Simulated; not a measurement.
# LaCoO3 (perovskite): how the settings move a single-point run, part 2 of 2

Question: which choices in the input matter for LaCoO3 (perovskite)?

Reference level DFT PBE, spin-orbit coupling, plane waves, PAW. Earlier steps stand in the parts before.

## 6. Changing settings: mp_grid.grid [12, 12, 12], occupations.method methfessel_paxton, occupations.width 0.15

Input file input.yaml:

```yaml
crystal:
  lattice:
    - [3.8375587548, 0.0, 0.0]
    - [0.0, 3.8375587548, 0.0]
    - [0.0, 0.0, 3.8375587548]
  atoms:
    - { symbol: La, position: [0.0, 0.0, 0.0] }
    - { symbol: Co, position: [0.5, 0.5, 0.5], spin: 4.0, spin_axis: [0.0, 0.0, 1.0] }
    - { symbol: O, position: [0.0, 0.5, 0.5] }
    - { symbol: O, position: [0.5, 0.5, 0.0] }
    - { symbol: O, position: [0.5, 0.0, 0.5] }
basis:
  ecutwfc: 420
  ecutrho_ratio: 4
kpoints:
  mp_grid: { grid: [12, 12, 12] }
hamiltonian:
  xc: pbe
scf:
  occupations: { method: methfessel_paxton, width: 0.15 }
output:
  forces: true
  stress: true
magnetization:
  noncollinear: true
  spin_orbit: true
```

Started as:

```
$ dft run input.yaml --threads 4 --pin off --max-ram 8192MiB --backend cpu --events-out ev --progress --plain --runs-dir out
```

Output:

```text
Warning: output.stress: scf.convergence.dr2_threshold = 1e-7 eV (the SCF's general default) is looser than the 5e-10 eV advised for a printed stress (1e-10 eV for each atom of the cell: 5). What an SCF threshold leaves in a stress goes as its square root, and in the free energy as the threshold itself, and one threshold admits the most on a small cell: of the crystals measured, under no hybrid functional and no lock of the moments, on runs that ended without the residual-converged pass, on stresses that held no estimate of that error, the worst erred by over 100 MPa in a component at 1e-7 eV an atom and by under 5 at 1e-10. Set scf.convergence.dr2_threshold to 5e-10 eV or tighter. The threshold is an SCF's pass mark: one that does not reach it within its budget of iterations ends unconverged, or closes short of it on a stop that the run arms, and scf.convergence.dr2_threshold's page says what that costs each kind of run
Warning: RAYON_NUM_THREADS=4 ignored (pool sized by the plan → 4); use --threads N
Engine: dft, x86_64-unknown-linux-gnu
Pseudopotentials: kind: paw_fr
Pseudopotential: La, paw_fr, valence charge 11, recommended cutoff 420 eV (normal), La.paw#standard-fr
Pseudopotential: Co, paw_fr, valence charge 17, recommended cutoff 420 eV (normal), Co.paw#standard-fr
Pseudopotential: O, paw_fr, valence charge 6, recommended cutoff 420 eV (normal), O.paw#standard-fr
Functional definition: PBE
  parameter kappa = 0.804
  parameter beta = 0.06672455060314922
  exchange = pbe_x(kappa = kappa, mu = beta*pi^2/3)
  correlation = pbe_c(beta = beta)
Crystal: 5 atoms, lattice volume = 56.515 Å³
Basis set: ecut = 420 eV, 1141 PW (Γ), exchange–correlation on 54×54×54 points (8 copies of the dense FFT grid, shifted against one another)
Bands: 56, of which v1, the nominal top of the filled ones, is band 46 counted from 1 (45 counted from 0)
Symmetry: 8 space group operations + 8 with time reversal
Magnetic group: BNS 123.345 (UNI 1005), of the structure as read, at distance tolerance 3.8e-5 Å
k-points: 196 of 1728 (time reversal used)
Projection manifold: j_resolved (fully-relativistic pseudo-atomic orbitals)
Non-local potential: La, projectors of the file, l = 0: 3, l = 1: 4, l = 2: 4, l = 3: 6
Non-local potential: Co, projectors of the file, l = 0: 3, l = 1: 4, l = 2: 6, l = 3: 2
Non-local potential: O, projectors of the file, l = 0: 2, l = 1: 4, l = 2: 2
PAW form: soft (Blöchl's): semilocal exchange-correlation on the pseudo side does not see the compensation charge
PAW one-centre angular grid: La, 590 points (default); XC on 64 Gauss nodes
PAW one-centre angular grid: Co, 590 points (default); XC on 64 Gauss nodes
PAW one-centre angular grid: O, 110 points (default); XC on 64 Gauss nodes
Initial density: superposition of atomic densities (chi_scale 0.1, normalization cell, long waves kept (reshape's long-wave potential 0.00 eV rms))
Starting moments: Σ|m| = 4 μB on 1 of 5 sites
Initial wavefunctions: pseudopotential atomic-orbital guess
Functional: x = pbe(κ = 0.804, μ = 0.2195149727645171), c = pbe(β = 0.06672455060314922)
SCF iter   1: F=—  HF=-13087.218182 eV  |F-HF|=—  |Δ(HF+E_count)|=         —  Δρ=2.12e-1  dr2=5.52e0  dr2_m=5.84e0  ethr=3.10e-3  |M|=2.11e0 ∫|m|=2.14e0 μB  |m|>n=0.0e0 m-floor=0.0e0 τ_xc=0.0e0 mc-row=0.0e0  β_m=0.30  ⟨swp⟩=3.7  Hψ=48367  notcnv=0
preconditioner: auto → Kerker (q_TF=auto, 2.636 Å⁻¹)  [metal: Δε(μ)=0.002 eV  Ē_g=9.508 eV  σ=0.150 eV  W_gap=0.01  n_scr=18 (ndim 8)  ℏωp=29.6 eV  f_vac=0.000  D(μ)=5.90/eV (n_scr^D=80)]
spin=Noncollinear: Kerker preconditioning applied to the charge; magnetization (m_x, m_y, m_z) channels mix plain (no charge-response kernel on spin).
SCF iter   2: F=—  HF=-13087.068386 eV  |F-HF|=—  |Δ(HF+E_count)|=   1.50e-1  S|Δr|=    0.00e0  Δρ=1.00e-1  dr2=6.28e-1  dr2_m=1.30e0  ethr=3.10e-3  |M|=2.49e0 ∫|m|=2.53e0 μB  |m|>n=0.0e0 m-floor=0.0e0 τ_xc=7.1e-4 mc-row=0.0e0  β_m=0.30  ⟨swp⟩=2.9  Hψ=23892  notcnv=0  defer=365
SCF iter   3: F=—  HF=-13087.233707 eV  |F-HF|=—  |Δ(HF+E_count)|=   1.65e-1  S|Δr|=    0.00e0  Δρ=1.01e-1  dr2=2.33e-1  dr2_m=1.33e0  ethr=1.37e-3  |M|=2.22e0 ∫|m|=2.28e0 μB  |m|>n=0.0e0 m-floor=0.0e0 τ_xc=1.7e-3 mc-row=0.0e0  β_m=0.30  ⟨swp⟩=2.3  Hψ=14939  notcnv=0  defer=403
SCF iter   4: F=—  HF=-13087.407884 eV  |F-HF|=—  |Δ(HF+E_count)|=   1.74e-1  S|Δr|=    0.00e0  Δρ=7.47e-2  dr2=5.72e-2  dr2_m=7.22e-1  ethr=5.06e-4  |M|=2.19e0 ∫|m|=2.25e0 μB  |m|>n=0.0e0 m-floor=0.0e0 τ_xc=1.9e-3 mc-row=0.0e0  β_m=0.30  ⟨swp⟩=3.5  Hψ=24285  notcnv=0  defer=385
SCF iter   5: F=—  HF=-13087.469969 eV  |F-HF|=—  |Δ(HF+E_count)|=   6.21e-2  S|Δr|=    0.00e0  Δρ=6.69e-2  dr2=3.11e-3  dr2_m=5.80e-1  ethr=1.24e-4  |M|=2.07e0 ∫|m|=2.14e0 μB  |m|>n=0.0e0 m-floor=0.0e0 τ_xc=2.2e-3 mc-row=0.0e0  β_m=0.30  ⟨swp⟩=2.4  Hψ=18783  notcnv=0  defer=438
SCF iter   6: F=—  HF=-13087.514823 eV  |F-HF|=—  |Δ(HF+E_count)|=   4.49e-2  S|Δr|=    0.00e0  Δρ=5.49e-2  dr2=1.63e-3  dr2_m=3.91e-1  ethr=6.76e-6  |M|=2.02e0 ∫|m|=2.09e0 μB  |m|>n=0.0e0 m-floor=0.0e0 τ_xc=2.3e-3 mc-row=0.0e0  β_m=0.30  ⟨swp⟩=2.5  Hψ=21806  notcnv=0  defer=432
SCF iter   7: F=—  HF=-13087.544729 eV  |F-HF|=—  |Δ(HF+E_count)|=   2.99e-2  S|Δr|=    0.00e0  Δρ=4.58e-2  dr2=9.51e-4  dr2_m=2.71e-1  ethr=3.54e-6  |M|=1.97e0 ∫|m|=2.04e0 μB  |m|>n=0.0e0 m-floor=0.0e0 τ_xc=2.2e-3 mc-row=0.0e0  β_m=0.30  ⟨swp⟩=2.0  Hψ=21057  notcnv=0  defer=432
SCF iter   8: F=—  HF=-13087.563159 eV  |F-HF|=—  |Δ(HF+E_count)|=   1.84e-2  S|Δr|=    0.00e0  Δρ=3.97e-2  dr2=4.24e-3  dr2_m=2.04e-1  ethr=2.07e-6  |M|=1.92e0 ∫|m|=1.99e0 μB  |m|>n=0.0e0 m-floor=0.0e0 τ_xc=2.2e-3 mc-row=0.0e0  β_m=0.30  ⟨swp⟩=2.0  Hψ=19813  notcnv=0  defer=432
Mixer restart at iter 8: flushing history
spin-set hold released at iteration 8 (site moments contracting): the magnetisation degrees of freedom join the quasi-Newton model from the next iteration; the mixer history was flushed
SCF iter   9: F=—  HF=-13087.575801 eV  |F-HF|=—  |Δ(HF+E_count)|=   1.26e-2  S|Δr|=    0.00e0  Δρ=3.42e-2  dr2=1.72e-3  dr2_m=1.52e-1  ethr=2.07e-6  |M|=1.86e0 ∫|m|=1.94e0 μB  |m|>n=0.0e0 m-floor=0.0e0 τ_xc=2.2e-3 mc-row=0.0e0  β_m=0.37  ⟨swp⟩=2.0  Hψ=20505  notcnv=0  defer=435
SCF iter  10: F=—  HF=-13087.608616 eV  |F-HF|=—  |Δ(HF+E_count)|=   3.28e-2  S|Δr|=    0.00e0  Δρ=2.46e-2  dr2=2.23e-2  dr2_m=7.86e-2  ethr=2.07e-6  |M|=1.62e0 ∫|m|=1.72e0 μB  |m|>n=0.0e0 m-floor=0.0e0 τ_xc=2.5e-3 mc-row=0.0e0  β_m=0.52  ⟨swp⟩=2.8  Hψ=22330  notcnv=0  defer=430
SCF iter  11: F=—  HF=-13087.622948 eV  |F-HF|=—  |Δ(HF+E_count)|=   1.43e-2  S|Δr|=    0.00e0  Δρ=4.79e-3  dr2=5.38e-3  dr2_m=1.12e-3  ethr=2.07e-6  |M|=1.41e0 ∫|m|=1.51e0 μB  |m|>n=0.0e0 m-floor=0.0e0 τ_xc=2.6e-3 mc-row=0.0e0  β_m=0.70  ⟨swp⟩=3.0  Hψ=25887  notcnv=0  defer=445
SCF iter  12: F=—  HF=-13087.623467 eV  |F-HF|=—  |Δ(HF+E_count)|=   5.20e-4  S|Δr|=    0.00e0  Δρ=2.11e-3  dr2=3.11e-4  dr2_m=6.02e-4  ethr=2.07e-6  |M|=1.39e0 ∫|m|=1.48e0 μB  |m|>n=0.0e0 m-floor=0.0e0 τ_xc=2.4e-3 mc-row=0.0e0  β_m=0.84  ⟨swp⟩=2.0  Hψ=20667  notcnv=0  defer=435
SCF iter  13: F=—  HF=-13087.623767 eV  |F-HF|=—  |Δ(HF+E_count)|=   2.99e-4  S|Δr|=    0.00e0  Δρ=1.12e-3  dr2=1.37e-5  dr2_m=1.68e-4  ethr=6.76e-7  |M|=1.41e0 ∫|m|=1.50e0 μB  |m|>n=0.0e0 m-floor=0.0e0 τ_xc=1.9e-3 mc-row=0.0e0  β_m=0.92  ⟨swp⟩=2.0  Hψ=19512  notcnv=0  defer=435
SCF iter  14: F=—  HF=-13087.623825 eV  |F-HF|=—  |Δ(HF+E_count)|=   5.86e-5  S|Δr|=    0.00e0  Δρ=4.06e-4  dr2=1.02e-5  dr2_m=2.42e-5  ethr=2.99e-8  |M|=1.40e0 ∫|m|=1.48e0 μB  |m|>n=0.0e0 m-floor=0.0e0 τ_xc=1.6e-3 mc-row=0.0e0  β_m=0.96  ⟨swp⟩=2.8  Hψ=21627  notcnv=0  defer=437
SCF iter  15: F=—  HF=-13087.623850 eV  |F-HF|=—  |Δ(HF+E_count)|=   2.47e-5  S|Δr|=    0.00e0  Δρ=1.54e-4  dr2=9.76e-6  dr2_m=1.21e-6  ethr=2.22e-8  |M|=1.40e0 ∫|m|=1.49e0 μB  |m|>n=0.0e0 m-floor=0.0e0 τ_xc=1.4e-3 mc-row=0.0e0  β_m=0.90  ⟨swp⟩=2.2  Hψ=19664  notcnv=0  defer=437
SCF iter  16: F=—  HF=-13087.623851 eV  |F-HF|=—  |Δ(HF+E_count)|=   1.27e-6  S|Δr|=    0.00e0  Δρ=7.12e-5  dr2=7.69e-7  dr2_m=7.89e-7  ethr=2.12e-8  |M|=1.40e0 ∫|m|=1.49e0 μB  |m|>n=0.0e0 m-floor=0.0e0 τ_xc=1.3e-3 mc-row=0.0e0  β_m=0.91  ⟨swp⟩=2.0  Hψ=15793  notcnv=0  defer=437
SCF iter  17: F=—  HF=-13087.623852 eV  |F-HF|=—  |Δ(HF+E_count)|=   6.70e-7  S|Δr|=    0.00e0  Δρ=5.78e-5  dr2=1.05e-6  dr2_m=4.58e-7  ethr=1.67e-9  |M|=1.40e0 ∫|m|=1.49e0 μB  |m|>n=0.0e0 m-floor=0.0e0 τ_xc=1.2e-3 mc-row=0.0e0  β_m=0.95  ⟨swp⟩=2.0  Hψ=19532  notcnv=0  defer=437
SCF iter  18: F=—  HF=-13087.623852 eV  |F-HF|=—  |Δ(HF+E_count)|=   4.86e-8  S|Δr|=    0.00e0  Δρ=2.91e-5  dr2=2.87e-7  dr2_m=2.81e-8  ethr=1.67e-9  |M|=1.40e0 ∫|m|=1.49e0 μB  |m|>n=0.0e0 m-floor=0.0e0 τ_xc=1.2e-3 mc-row=0.0e0  β_m=0.86  ⟨swp⟩=2.0  Hψ=14066  notcnv=0  defer=437
SCF iter  19: F=—  HF=-13087.623852 eV  |F-HF|=—  |Δ(HF+E_count)|=   7.10e-9  S|Δr|=    0.00e0  Δρ=2.36e-5  dr2=1.79e-7  dr2_m=3.10e-9  ethr=6.23e-10  |M|=1.40e0 ∫|m|=1.49e0 μB  |m|>n=0.0e0 m-floor=0.0e0 τ_xc=1.2e-3 mc-row=0.0e0  β_m=0.70  ⟨swp⟩=2.0  Hψ=19664  notcnv=0  defer=437
SCF iter  20: F=-13087.623852 eV  HF=-13087.623852 eV  |F-HF|=6.48e-8  |Δ(HF+E_count)|=   1.50e-8  S|Δr|=    0.00e0  Δρ=1.41e-5  dr2=6.72e-8  dr2_m=1.10e-9  ethr=2.17e-10  |M|=1.40e0 ∫|m|=1.49e0 μB  |m|>n=0.0e0 m-floor=0.0e0 τ_xc=1.2e-3 mc-row=0.0e0  ⟨swp⟩=4.1  Hψ=35922  notcnv=0
SCF 1 converged in 20 iterations: F = -13087.623852 eV  dr2 = 6.72e-8
SCF converged after 20 iterations
Stability not checked: this state was not tested for a lower state beside it, because cold or Methfessel-Paxton smearing, or corrected tetrahedra, fill the levels in a way that the test cannot read (fill_not_monotonic; see scf.lower_state_search)
Magnetization: |M| = 1.3970 μB,  M = (-0.0000, +0.0000, +1.3970) μB
Absolute magnetization: 1.4909 μB (∫|m|, with the PAW one-centre terms)
  site 0: m = (+0.0000, -0.0000, +0.0002) μB, |m| = 0.0002 μB  (R = 1.12 Å)
  site 1: m = (-0.0000, -0.0000, +1.2214) μB, |m| = 1.2214 μB  (R = 0.79 Å)
  site 2: m = (-0.0000, -0.0000, +0.0266) μB, |m| = 0.0266 μB  (R = 0.79 Å)
  site 3: m = (+0.0000, +0.0000, +0.0277) μB, |m| = 0.0277 μB  (R = 0.79 Å)
  site 4: m = (+0.0000, +0.0000, +0.0266) μB, |m| = 0.0266 μB  (R = 0.79 Å)
Free energy (F): -13087.623852 eV
Harris-Foulkes:  -13087.623852 eV  (|F-HF|=6.48e-8)
Internal energy: -13087.615286 eV  (E = F + TS)
E sigma→0 (E₀):  -13087.621711 eV
Entropy (-TS):   -0.008566 eV (-1.713 meV/atom)
Fermi energy:    13.826758 eV
Step filling:    the computed levels leave a gap of 0.0003 eV = 0.0 smearing widths at the electron count; against every level under it full and every level over it empty, smearing changes F+E_penalty+E_count by -3.966 meV and its σ→0 estimate by -1.825 meV
--- Per-component energies (eV) ---
  E_band       = -257.043569
  E_kinetic    = 1165.451958
  E_local      = -5013.451345  (includes V_loc(G=0)·N_el)
  E_nonlocal   = 695.001331
  E_hartree    = 2091.902114
  E_xc         = -519.501886
  E_vxc        = -635.109279  (∫ρ·V_xc dr)
  E_paw        = -7407.911078  (= ΣΔE_a)
  E_vpaw       = -652.728394  (= ΣTr[D̂ρ^β])
  E_aug_tail   = 0.007290  (compensation charges beyond the density's cutoff)
  E_ewald      = -4099.113671
  E_smearing   = -0.008566  (= −TS)
  E_closure    = -0.000000  (closes the sum)
  Σ components = -13087.623852   (vs F -13087.623852, Δ=0.00e0)
--- Forces (eV/Å), atoms counted from 1 ---
  atom   1  La    -0.00000000    -0.00000000     0.00000000
  atom   2  Co     0.00000000     0.00000000     0.00000000
  atom   3  O      0.00000000     0.00000000     0.00000000
  atom   4  O      0.00000000    -0.00000000     0.00000000
  atom   5  O     -0.00000000    -0.00000000     0.00000000
  max |Σ_I F_I| component: 6.51e-18 eV/Å
--- Stress (GPa, compression-positive) ---
       -0.747714       0.000000       0.000000
        0.000000      -0.747714       0.000000
        0.000000       0.000000      -0.814636
  P = ⅓ Tr σ = -0.7700 GPa (-7.700 kbar)
```

Run time: 26 s. Hardware: 4 threads of AMD EPYC 9R45 (Zen 5), shared host; peak memory 1.5 GiB.

Changing the k-point mesh and smearing moves the energy by -0.6 meV/atom (σ→0 values), and the pressure goes from 0.0 to -0.8 GPa and the absolute moment goes from 1.71 to 1.49 μB. More than one kind of setting changed, and this run alone doesn't tell their shares apart.

## 7. Variant: xc pbesol

Input file input.yaml:

```yaml
crystal:
  lattice:
    - [3.8375587548, 0.0, 0.0]
    - [0.0, 3.8375587548, 0.0]
    - [0.0, 0.0, 3.8375587548]
  atoms:
    - { symbol: La, position: [0.0, 0.0, 0.0] }
    - { symbol: Co, position: [0.5, 0.5, 0.5], spin: 4.0, spin_axis: [0.0, 0.0, 1.0] }
    - { symbol: O, position: [0.0, 0.5, 0.5] }
    - { symbol: O, position: [0.5, 0.5, 0.0] }
    - { symbol: O, position: [0.5, 0.0, 0.5] }
basis:
  ecutwfc: 420
  ecutrho_ratio: 4
kpoints:
  mp_grid: { grid: [8, 8, 8] }
hamiltonian:
  xc: pbesol
scf:
  occupations: { method: gaussian, width: 0.05 }
output:
  forces: true
  stress: true
magnetization:
  noncollinear: true
  spin_orbit: true
```

Started as:

```
$ dft run input.yaml --threads 4 --pin off --max-ram 8192MiB --backend cpu --events-out ev --progress --plain --runs-dir out
```

Output, cut to the lines that bear on the results:

```text
Warning: output.stress: scf.convergence.dr2_threshold = 1e-7 eV (the SCF's general default) is looser than the 5e-10 eV advised for a printed stress (1e-10 eV for each atom of the cell: 5). What an SCF threshold leaves in a stress goes as its square root, and in the free energy as the [...]
Warning: RAYON_NUM_THREADS=4 ignored (pool sized by the plan → 4); use --threads N
[...]
Pseudopotentials: kind: paw_fr
Pseudopotential: La, paw_fr, valence charge 11, recommended cutoff 420 eV (normal), La.paw#standard-fr
Pseudopotential: Co, paw_fr, valence charge 17, recommended cutoff 420 eV (normal), Co.paw#standard-fr
Pseudopotential: O, paw_fr, valence charge 6, recommended cutoff 420 eV (normal), O.paw#standard-fr
Functional definition: PBEsol
[...]
Crystal: 5 atoms, lattice volume = 56.515 Å³
Basis set: ecut = 420 eV, 1141 PW (Γ), exchange–correlation on 54×54×54 points (8 copies of the dense FFT grid, shifted against one another)
Bands: 56, of which v1, the nominal top of the filled ones, is band 46 counted from 1 (45 counted from 0)
[...]
Magnetization: |M| = 1.6548 μB,  M = (-0.0000, -0.0000, +1.6548) μB
Absolute magnetization: 1.7101 μB (∫|m|, with the PAW one-centre terms)
  site 0: m = (-0.0000, -0.0000, -0.0004) μB, |m| = 0.0004 μB  (R = 1.12 Å)
  site 1: m = (-0.0000, -0.0000, +1.4005) μB, |m| = 1.4005 μB  (R = 0.79 Å)
  site 2: m = (+0.0000, -0.0000, +0.0476) μB, |m| = 0.0476 μB  (R = 0.79 Å)
  site 3: m = (+0.0000, +0.0000, +0.0469) μB, |m| = 0.0469 μB  (R = 0.79 Å)
  site 4: m = (-0.0000, +0.0000, +0.0476) μB, |m| = 0.0476 μB  (R = 0.79 Å)
Free energy (F): -12945.992758 eV
[...]
E sigma→0 (E₀):  -12945.989308 eV
Entropy (-TS):   -0.006901 eV (-1.380 meV/atom)
Fermi energy:    13.738208 eV
[...]
--- Forces (eV/Å), atoms counted from 1 ---
  atom   1  La    -0.00000000    -0.00000000     0.00000000
  atom   2  Co     0.00000000     0.00000000     0.00000000
  atom   3  O      0.00000000    -0.00000000     0.00000000
  atom   4  O      0.00000000    -0.00000000     0.00000000
  atom   5  O     -0.00000000    -0.00000000     0.00000000
[...]
--- Stress (GPa, compression-positive) ---
       -8.057808       0.000000       0.000000
        0.000000      -8.057808       0.000000
        0.000000       0.000000      -7.990078
  P = ⅓ Tr σ = -8.0352 GPa (-80.352 kbar)
```

Wall time 11 s (4 threads of AMD EPYC 9R45 (Zen 5), shared host); peak memory 1.1 GiB.

After a change of functional the difference of the totals has no physical meaning; the pressure goes from 0.0 to -8.0 GPa. At this fixed cell a lower pressure means that this functional prefers a smaller volume than the reference.

## 8. All runs together

This closing draws on all 2 parts.

```tsv
run	ending	energy change	pressure (GPa)	gap (eV)	abs. moment (μB)	force (eV/Å)	cycles	time
reference	converged	0	0.0	0.00	1.71	0.00	17	12 s
1: occupations.method cold, occupations.width 0.001, dr2_threshold 0.0001	converged	0.0 meV/atom (σ→0)	0.0	0.00	1.71	0.00	15	13 s
2: ecutwfc 800 eV, occupations.width 0.001, n_extra_bands 8	converged	-5.1 meV/atom (σ→0)	0.0	0.00	1.71	0.00	18	22 s
3: mp_grid.grid [12, 12, 12], occupations.method methfessel_paxton, occupations.width 0.15	converged	-0.6 meV/atom (σ→0)	-0.8	0.00	1.49	0.00	20	26 s
4: xc pbesol	converged	not comparable	-8.0	0.00	1.71	0.00	19	11 s
```

Times don't compare one to one where runs were asked for different outputs or read a saved state (see the inputs); cycles may leave out searches for a lower state.

Residual by cycle in the longest SCF loop of each run; runs are numbered as in the table. The quantity is the density residual dr2, in eV.

```tsv
cycle	reference	run 1	run 2	run 3	run 4
1	13.4	5.64	5.65	5.52	6.87
3	0.315	0.218	0.213	0.233	0.234
4	0.0744	0.0381	0.0332	0.0572	0.0538
6	0.00445	0.00337	0.0027	0.00163	0.00237
8	1.5e-4	3.9e-4	8.5e-4	0.00424	0.00174
10	0.0028	0.00382	7.1e-4	0.0223	0.00979
11	2.0e-4	0.00269	5.6e-4	0.00538	4.9e-4
13	8.6e-6	1.9e-4	4.3e-4	1.4e-5	4.4e-5
15	1.4e-7	1.9e-6	8.5e-6	9.8e-6	7.3e-6
17	2.2e-9	-	1.5e-7	1.0e-6	5.3e-8
18	-	-	4.0e-8	2.9e-7	5.3e-8
20	-	-	-	6.7e-8	-
```

Of the converged runs whose energies compare with the reference's, «ecutwfc 800 eV, occupations.width 0.001, n_extra_bands 8» moves the energy most (-5.1 meV/atom) and «occupations.method cold, occupations.width 0.001, dr2_threshold 0.0001» least (0.0 meV/atom).
